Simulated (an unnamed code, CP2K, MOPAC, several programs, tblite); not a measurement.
**Many methods on one cell: In2GaN3 (ordering on zincblende)**

An ordered 6-atom cell of In2GaN3 on the zincblende lattice (I-4m2), relaxed with r2SCAN in the unnamed code, was computed with several methods. Space group I-4m2 (No. 119), tetragonal; a = 3.402 Å, c = 14.605 Å in the conventional setting, 14.09 Å³ an atom. Ga has 4 N at 1.99 Å; N has 2 Ga at 1.99 Å and 2 In at 2.15 Å; In has 4 N at 2.15 Å; N has 4 In at 2.15 Å. No spin polarisation and no zero-point or thermal motion; the cell was built from a prototype and may be hypothetical.

```
Ga N In
1.0
    -1.70094    1.70094    7.30263
     1.70094   -1.70094    7.30263
     1.70094    1.70094   -7.30263
Ga N In
1 3 2
Direct
  0.00000 0.00000 0.00000
  0.42963 0.92963 0.50000
  0.75000 0.25000 0.50000
  0.07037 0.57037 0.50000
  0.33954 0.33954 0.00000
  0.66046 0.66046 0.00000
```

Gaps and times are for a single point on this cell; volume and bulk modulus come from each method's own relaxation or energy curve at fixed shape, which is too stiff where a cell has free coordinates or axes. Times are rough, from shared hosts (Arm Neoverse V2), and each method has its own mesh and cell size. A double dagger marks a value from a curve with shape and coordinates held. PM6 (MOPAC), PM7 (MOPAC), GFN2-xTB (tblite) treat a cluster of cells at its zone centre, which samples few k points: where these miss a band edge, the gap comes out too large for that reason alone. Gaps from k meshes are read at a limited set of points (mesh, symmetry points, PBE's band edges), so each method's own least gap may be somewhat smaller. xTB and the PM methods were fitted mostly to molecules, and can miss a solid's gap by electronvolts. Minimal bases can be far off for gaps. d marks a direct gap, i an indirect one (no mark: not told apart), a dash a value that wasn't computed or didn't pass its checks.

| method | kind | gap (eV) | own volume (Å³/atom) | bulk modulus (GPa) | atoms computed | processor time |
| --- | --- | --- | --- | --- | --- | --- |
| light PBE (260 eV, its own mesh) | light plane-wave | 0 | – | – | 6 | 2.5 s |
| PM6 (MOPAC) | semi-empirical | 6.87 | – | – | 108 | – |
| PM7 (MOPAC) | semi-empirical | 6.65 | – | – | 108 | – |
| GFN2-xTB (tblite) | tight binding | 0.73 | 12.90‡ | 111‡ | 108 | – |
| PBE | semilocal | 0.03 d | 14.53 | 135‡ | 6 | 26 s |
| r2SCAN | semilocal | 0.32 d | 14.09 | 156‡ | 6 | 69 s |
| PBE/SZV (CP2K) | small basis | 0.08 d | 15.21‡ | 129‡ | 6 | – |
| PBE/DZVP (CP2K) | small basis | 0.04 d | 14.81‡ | 132‡ | 6 | – |

Against r2SCAN (0.32 eV) the nearest gap at the points sampled is that of PBE/SZV (CP2K) (-0.25 eV) and the farthest that of PM6 (MOPAC) (+6.55 eV). r2SCAN is only a yardstick of convenience: semilocal gaps usually lie below measured ones, which GLLB-SC and hybrids aim to mend.

Volumes against r2SCAN's: PBE +3.2 %.

Runs without a result: GFN1-xTB (tblite) (single point).

The runs are scalar-relativistic, without spin-orbit coupling.
